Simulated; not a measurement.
An input:

```yaml
crystal:
  lattice:
    - [0.0, 1.9936234741, 1.9936234741]
    - [1.9936234741, 0.0, 1.9936234741]
    - [1.9936234741, 1.9936234741, 0.0]
  atoms:
    - { symbol: W, position: [0.0, 0.0, 0.0] }
hamiltonian:
  xc: lda
  pseudopotentials:
    kind: paw
    paw:
      W: "pseudopotentials/W.paw"
basis:
  ecutwfc: 420
  fft_grid_basis: typed
kpoints:
  mp_grid: { grid: [14, 14, 14], shift: [0, 0, 0] }
magnetization:
  spin_polarized: false
scf:
  occupations: { method: fermi_dirac, width: 0.1 }
relax:
  max_steps: 60
  f_tol: 0.01
  cell: {}
output:
  write_density: true
  write_potential: true
  elf: true
  volumetric_format: npy
```

Output

```
Warning: the record states the generating functional pbe (its physics header spells it `PBE`), which answers neither for hamiltonian.xc's functional nor for the lda family's — results may be inconsistent (PPs are generated against a specific XC)
Engine: dft, aarch64-unknown-linux-gnu
Pseudopotentials: kind: paw
Pseudopotential: W, paw, valence charge 14, recommended cutoff 420 eV (normal) 
Functional definition: SPW92
  exchange = slater_x
  correlation = pw_c
Crystal: 1 atoms, lattice volume = 15.847 Å³
Basis set: ecut = 420 eV, 331 PW (Γ)
Bands: 11, of which v1, the nominal top of the filled ones, is band 7 counted from 1 (6 counted from 0)
Symmetry: 48 space group operations
Space group: Fm-3m (ITA 225), of the structure as read, at distance tolerance 2.5e-5 Å
k-points: 104 of 2744
Non-local potential: W, projectors of the file, l = 0: 3, l = 1: 2, l = 2: 2, l = 3: 1
PAW form: soft (Blöchl's): semilocal exchange-correlation on the pseudo side does not see the compensation charge
PAW frozen core: W, regenerated for the run's functional, and the local potential with it (the file was generated under x = pbe(κ = 0.804, μ = 0.2195149727645171), c = pbe(β = 0.06672455060314922))
PAW one-centre angular grid: W, 590 points (default); XC on 64 Gauss nodes
Initial density: superposition of atomic densities (neutral atoms: chi_scale 0, normalization atom), corrected by the library's trained network
Initial wavefunctions: pseudopotential atomic-orbital guess
Functional: x = slater, c = lda
SCF iter   1: F=—  HF=-10129.372096 eV  |F-HF|=—  |Δ(HF+E_count)|=         —  Δρ=7.27e-3  dr2=7.09e-3  ethr=1.77e-3  ⟨swp⟩=5.0  Hψ=6145  notcnv=0
SCF iter   2: F=—  HF=-10129.369392 eV  |F-HF|=—  |Δ(HF+E_count)|=   2.70e-3  Δρ=2.75e-3  dr2=5.07e-4  ethr=5.06e-5  ⟨swp⟩=1.3  Hψ=2060  notcnv=0
SCF iter   3: F=—  HF=-10129.369343 eV  |F-HF|=—  |Δ(HF+E_count)|=   4.90e-5  Δρ=8.11e-4  dr2=3.10e-5  ethr=3.62e-6  ⟨swp⟩=1.6  Hψ=1260  notcnv=0
SCF iter   4: F=—  HF=-10129.369344 eV  |F-HF|=—  |Δ(HF+E_count)|=   1.35e-6  Δρ=3.94e-5  dr2=6.32e-8  ethr=2.21e-7  ⟨swp⟩=1.0  Hψ=1145  notcnv=0
iter 5 did not close the SCF: its close was put off for the readings that it lacked (scf_convergence_deferred on its scf_iter line)
SCF iter   5: F=-10129.369344 eV  HF=-10129.369344 eV  |F-HF|=5.24e-9  |Δ(HF+E_count)|=   2.98e-8  Δρ=6.76e-6  dr2=6.29e-9  ethr=4.51e-10  ⟨swp⟩=2.0  Hψ=1897  notcnv=0
SCF iter   6: F=-10129.369344 eV  HF=-10129.369344 eV  |F-HF|=3.46e-11  |Δ(HF+E_count)|=   2.83e-9  Δρ=5.47e-7  dr2=3.36e-11  ethr=4.49e-11  ⟨swp⟩=5.0  Hψ=5881  notcnv=0
SCF 1 converged in 6 iterations: F = -10129.369344 eV  dr2 = 3.36e-11
relax step   1: F+E_penalty+E_count = -10129.36934439 eV  Δ(F+E_penalty+E_count) = +0.000e0 eV  max|allowed force component| = 0.000e0 eV/Å  Δτ_max = 0.0000 Å  P = -3.007 GPa  Ω = 15.847 Å³  (6 SCF iters, dr2 threshold 1.00e-7 eV, accepted)
...
Initial wavefunctions: pseudopotential atomic-orbital guess (no wavefunctions were taken with the density)
iter 1 solved again at ethr=2.85e-8 eV; its pass at ethr=3.10e-3 eV (dr2=4.00e-6 eV) is discarded
SCF iter   1: F=—  HF=-10129.370807 eV  |F-HF|=—  |Δ(HF+E_count)|=         —  Δρ=1.48e-5  dr2=6.13e-9  ethr=2.85e-8  ⟨swp⟩=3.1  Hψ=9407  notcnv=0
SCF iter   2: F=—  HF=-10129.370806 eV  |F-HF|=—  |Δ(HF+E_count)|=   6.82e-7  Δρ=6.99e-6  dr2=1.16e-9  ethr=4.38e-11  ⟨swp⟩=2.5  Hψ=1921  notcnv=0
SCF iter   3: F=—  HF=-10129.370806 eV  |F-HF|=—  |Δ(HF+E_count)|=  2.89e-10  Δρ=6.08e-7  dr2=1.72e-11  ethr=8.29e-12  ⟨swp⟩=2.1  Hψ=1286  notcnv=0
SCF iter   4: F=-10129.370806 eV  HF=-10129.370806 eV  |F-HF|=7.28e-12  |Δ(HF+E_count)|=  5.46e-12  Δρ=1.15e-7  dr2=3.75e-13  ethr=1.00e-12  ⟨swp⟩=6.4  Hψ=5025  notcnv=0
SCF 5 converged in 4 iterations: F = -10129.370806 eV  dr2 = 3.75e-13
relax step   5: F+E_penalty+E_count = -10129.37080582 eV  Δ(F+E_penalty+E_count) = +3.859e-5 eV  max|allowed force component| = 0.000e0 eV/Å  Δτ_max = 0.0000 Å  P = +0.002 GPa  Ω = 15.693 Å³  stress off target by 1.55e-3 GPa  SCF on the basis re-selected at this cell (its energy is not comparable with the rows above)  (4 SCF iters)
basis re-selected at this cell: Δ(F+E_penalty+E_count) = +3.859e-5 eV, ΔP = -0.000 GPa vs the last step (what re-selecting the basis moved, of the pressure what is left beyond the Pulay correction that the steps carried, after the strain that the cell walked since its last selection, with what the two solves' SCF thresholds leave and, on support functions, any second-order correction that the steps lacked; it is no measure of the basis error at this ecutwfc). This SCF's stress stands 1.55e-3 GPa from its target on what of the cell is left free (relax.cell.stress_tol is 5.00e-2 GPa) and its largest allowed force component is 0.00e0 eV/Å (relax.f_tol is 1.00e-2 eV/Å): within both
SCF converged after 4 iterations
Free energy (F): -10129.370806 eV
Harris-Foulkes:  -10129.370806 eV  (|F-HF|=7.28e-12)
Internal energy: -10129.332911 eV  (E = F + TS)
E sigma→0 (E₀):  -10129.351859 eV
Entropy (-TS):   -0.037894 eV (-37.894 meV/atom)
Fermi energy:    22.026157 eV
--- Per-component energies (eV) ---
  E_band       = -81.168269
  E_kinetic    = 451.624031
  E_local      = -599.997749  (includes V_loc(G=0)·N_el)
  E_nonlocal   = 6.868479
  E_hartree    = 214.923145
  E_xc         = -265.270706
  E_vxc        = -239.239312  (∫ρ·V_xc dr)
  E_paw        = -8309.767709  (= ΣΔE_a)
  E_vpaw       = -130.269934  (= ΣTr[D̂ρ^β])
  E_aug_tail   = -0.000070  (compensation charges beyond the density's cutoff)
  E_ewald      = -1627.995485
  E_core_change = 0.283153  (= ΣΔE_core)
  E_smearing   = -0.037894  (= −TS)
  E_closure    = 0.000000  (closes the sum)
  Σ components = -10129.370806   (vs F -10129.370806, Δ=0.00e0)
--- Forces (eV/Å), atoms counted from 1 ---
  atom   1  W      0.00000000     0.00000000     0.00000000
  max |Σ_I F_I| component: 2.96e-31 eV/Å
--- Stress (GPa, compression-positive) ---
        0.001552      -0.000000      -0.000000
       -0.000000       0.001552      -0.000000
       -0.000000      -0.000000       0.001552
  P = ⅓ Tr σ = 0.0016 GPa (0.016 kbar)
--- Band table (eV; the first three rows and the last of 104) ---
  k-point 0: bands = ["-51.4555", "-15.0413", "-15.0413", "-15.0413", "12.8719", "21.3980", "21.3980", "21.3980", "24.6931", "24.6931", "35.0116"]
  k-point 1: bands = ["-51.4490", "-15.1129", "-15.0503", "-15.0503", "13.1089", "21.2202", "21.5085", "21.5085", "24.5914", "24.5914", "35.4791"]
  k-point 2: bands = ["-51.4309", "-15.3103", "-15.0755", "-15.0755", "13.7727", "20.8106", "21.7621", "21.7621", "24.4174", "24.4174", "36.5353"]
  k-point 103: bands = ["-51.2802", "-16.0067", "-15.8351", "-15.5454", "17.9673", "19.2799", "20.7380", "23.5701", "28.1803", "32.7533", "32.8008"]
--- Relaxed structure (4 steps of the walk, 3 accepted, 1 SCFs on fresh bases) ---
  F+E_penalty+E_count = -10129.37080582 eV   max|allowed force component| = 0.000e0 eV/Å   (the final SCF, on the basis selected at the relaxed cell)
  cell:  # Å, volume = 15.6925 Å³
    - [7.897826650988165e-34, 1.9871056547597037, 1.9871056547597037]
    - [1.9871056547597037, 1.1082434171547907e-33, 1.9871056547597037]
    - [1.9871056547597037, 1.9871056547597037, 6.751367943586656e-34]
  atoms:
    - { symbol: W, position: [0.0, 0.0, 0.0] }
```

The run behind this took 2.6 s (wall time) on 2 threads (processor not recorded). The program was a development build.
